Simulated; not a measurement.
Runs of the program on CoP. The structure is tetragonal, space group P4/mmm (No. 123). The conventional cell has a = 2.739 Å, b = 2.739 Å, c = 2.960 Å, α = 90.00°, β = 90.00°, γ = 90.00°. Around Co (site symmetry 4/mmm) lie 8 P at 2.44 Å and 4 Co at 2.74 Å. P (site symmetry 4/mmm) has 8 Co at 2.44 Å and 4 P at 2.74 Å as nearest neighbours. The cell was built by a generator and needn't be a form met in nature.

```csv
task,level,potentials or basis,U,cutoff (eV),hubbard projectors,double counting,gap on the mesh (eV),pressure (GPa),moment (μB),V0 of scaled cells (Å³/atom),B0 (GPa)
projected density of states,r2SCAN+U,built-in PAW,Co d U = 1 eV,500,ortho-atomic (the default),fll (the default),none,4.6,1.28,-,-
projected density of states,r2SCAN+U,built-in PAW,Co d U = 6 eV,500,ortho-atomic (the default),fll (the default),none,43.8,1.76,-,-
equation of state,PBE,built-in PAW soft_1,-,420,-,-,-,-,-,11.10,172
projected density of states,r2SCAN+U,built-in PAW,Co d U = 2 eV,500,ortho-atomic (the default),fll (the default),none,(d),1.33,-,-
equation of state,PBE,built-in PAW,-,420,-,-,-,-,-,11.10,172
projected density of states,r2SCAN,built-in PAW,-,500,-,-,none,0.9,1.06,-,-
projected density of states,r2SCAN+U,built-in PAW,Co d U = 4 eV,500,ortho-atomic (the default),fll (the default),none,(b),1.36,-,-
projected density of states,r2SCAN+U,built-in PAW,Co d U = 3 eV,500,ortho-atomic (the default),fll (the default),none,7.8,1.36,-,-
projected density of states,r2SCAN+U,built-in PAW,Co d U = 5 eV,500,ortho-atomic (the default),fll (the default),none,19.1,1.43,-,-
single point,PBE,built-in PAW,-,420,-,-,none,(a),(c),-,-
```

Alike in all rows: spin collinear, ferromagnetic start; cell as given; k mesh 10 × 10 × 9; smearing fermi-dirac 0.05 eV.

Problem. Estimate the missing entries.

Solution. (a) 0.0; (b) 10.1; (c) 0.41; (d) 6.1.

Caveats: a cell with one magnetic atom can't hold antiferromagnetic order, which such compounds often take (some runs); the magnetic or orbital state may not be the lowest (some runs); the PAW data sets come from PBE, with cores solved anew for the run's functional, which leaves a small shift of forces and pressure (some runs); the U is typed as a test and isn't derived for this compound (some runs); the cell was scaled at fixed shape and fractional positions, which overstates the stiffness of a crystal with free parameters, most of all of layers and chains (some runs); the pressure on the cell as given is tens of GPa (some runs).

A k mesh can miss the band edges.

A gap of «none» marks a metal or a gap under the smearing width.

Not every run made on this cell is shown here.

Timing: 10 timed runs behind this (inputs of 2 atoms) took 6.2 s to 2.7 min of wall time each (median 23 s), on 1 to 2 threads of Arm Neoverse V1 or Intel Xeon at 2.3 GHz. Among them: PBE single point, 6.2 s on one thread; PBE equation of state (2 runs), 37 to 41 s each on one thread. Launch command of the longest: `dft run input.yaml --threads 2 --pin off --max-ram 5632MiB --backend cpu --events-out ev --progress --plain --runs-dir out`. This isn't a like-for-like benchmark. The hosts were shared, and the program was a development build.
